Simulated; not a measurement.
**Two states of TiO**

```xyz
4
Lattice="0.0000 4.3345 4.3345 2.1672 0.0000 2.1672 2.1672 2.1672 0.0000" Properties=species:S:1:pos:R:3 pbc="T T T"
Ti    0.0000    0.0000    0.0000
Ti    0.0000    2.1672    2.1672
O     2.1672    2.1672    2.1672
O     2.1672    4.3345    4.3345
```

Level: r2SCAN; 500 eV; 4×8×8 Γ-centred mesh; methfessel-paxton occupations (width 0.1169 eV); the program, fixed geometry.

State A: Ti1 up, Ti2 down (collinear spin). State B: no moments (no spin polarisation).

Q: Compare the two self-consistent states.

A: State A is lower by 39.6 meV an atom at zero smearing.

```csv
state,free energy (meV/atom),largest moment in a small sphere (μB),net moment (μB/cell),gap on mesh (eV),pressure (GPa),largest force (eV/Å)
A,0.0,0.93,0.00,metal,-4.9,0.00
B,39.7,0.00,0.00,metal,-11.5,0.00
```

Origin: a known structure type with other elements, at an estimated volume, so it need not be a known compound. Caveats: the k mesh is coarse if the cell is a metal; correlation that this level lacks may open a gap in such a compound.

Cost: of two timed runs behind this (inputs of 4 atoms), the shorter took 19 s of wall time and the longer 91 s, on one thread (processor not recorded). The program was a development build.
